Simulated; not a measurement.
Level of theory: DFT PBE, scalar-relativistic, plane waves, PAW. All cells share a 420 eV cutoff and Γ-centred k meshes spaced about 0.3 Å⁻¹ or finer (0.25 for metals, 2π included). These runs have no spin polarisation.

A search over trial structures of Cu3SbSe4 gave this relaxed cell.

```
CELL_PARAMETERS angstrom
5.71970 0.00000 0.00000
0.00000 5.71970 0.00000
0.00000 0.00000 5.71970
ATOMIC_POSITIONS crystal
Cu 0.00000 0.00000 0.50000
Cu 0.00000 0.50000 0.00000
Cu 0.50000 0.00000 0.00000
Sb 0.50000 0.50000 0.50000
Se 0.76821 0.76821 0.23178
Se 0.76821 0.23178 0.76821
Se 0.23178 0.76821 0.76821
Se 0.23178 0.23178 0.23178
```

Q: Does it survive phonon and random-displacement tests?

A: As far as tested, yes. The phonons at Γ show no imaginary mode. (Phonon run: 6×6×6 k mesh, Gaussian smearing of 0.10 eV.) After random moves of the atoms it relaxes back. Other q points weren't tested. The optical modes at Γ run from 55 to 185 cm⁻¹. Around Cu lie 4 Se at 2.42 Å; Sb is surrounded by 4 Se at 2.66 Å; Se is surrounded by 3 Cu at 2.42 Å and 1 Sb at 2.66 Å.

These runs have no spin–orbit coupling, which can matter for Sb. No Hubbard U is applied to the 3d shell of Cu. Phonons of metals hang on the k mesh and the smearing.

Wall-clock times, where recorded: PBE cell relaxation (8 atoms), 95 s on one thread; PBE phonon run, 5.2 min on 3 threads. They ran on Intel Xeon Platinum 8375C (Ice Lake). This isn't a like-for-like benchmark. The hosts were shared, and the program was a development build.
